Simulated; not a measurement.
H₂Pb, all-electron reference calculation

This is H₂Pb placed on the sites of the CdI2 structure (a generated, not necessarily known, phase), then sheared and rattled, one atom being moved towards a neighbour.

LAPW, all electrons; functional PBE; scalar relativity, no spin–orbit coupling, point nuclei. Brillouin zone: 3×3×1 Γ-centred, Fermi–Dirac smearing of 0.15 eV; a denser mesh would shift the values. In metals such a mesh can move stress, forces and moments by their own size. Spin-restricted. Labels count atoms in the order given.

```
Pb H
1.0
     3.50784    0.14493    0.13884
    -1.62841    2.92255   -0.02970
     0.22673    0.07489    5.46982
Pb H
1 2
Cartesian
  0.5587 0.0612 0.1633
  0.7298 2.1077 1.6546
  3.1840 0.8548 4.9271
```

Forces in eV/Å:
```
Pb1   4.655 -2.695  4.557
H2    0.611 -0.182 -0.756
H3   -5.265  2.876 -3.801
```

Stress xx yy zz yz xz xy in GPa, positive in compression: 16.81 6.58 10.23 -7.69 15.14 -12.15.

```
All-electron free energy E − TS (its zero hangs on the relativistic scheme and nucleus) : -568253.749 eV
Pressure                                                                                : 11.21 GPa
Largest force                                                                           : 7.103 eV/Å
```

(1) The same cell and mesh under r2SCAN by all-electron PAW datasets generated for the cell without frozen cores, scalar-relativistic, point nucleus: what changes?

(2) The same cell and mesh under LDA (PW92) by all-electron full-potential LAPW, scalar-relativistic, point nucleus: what changes?

Results:

(1) Relative to PBE, the pressure falls by 0.58 GPa to 10.63 GPa, and the forces move by 0.070 eV/Å (r.m.s. over the atoms).

| atom | Fx (eV/Å) | Fy (eV/Å) | Fz (eV/Å) |
| --- | --- | --- | --- |
| Pb1 | 4.597 | -2.697 | 4.592 |
| H2 | 0.689 | -0.218 | -0.790 |
| H3 | -5.286 | 2.914 | -3.801 |

(2) Beside PBE, the pressure drops by 3.05 GPa to 8.16 GPa, and the forces move by 0.181 eV/Å (r.m.s. over the atoms).

```
atom  Fx (eV/Å)  Fy (eV/Å)  Fz (eV/Å)
 Pb1      4.546     -2.629      4.500
  H2      0.549     -0.172     -0.866
  H3     -5.095      2.802     -3.634
```
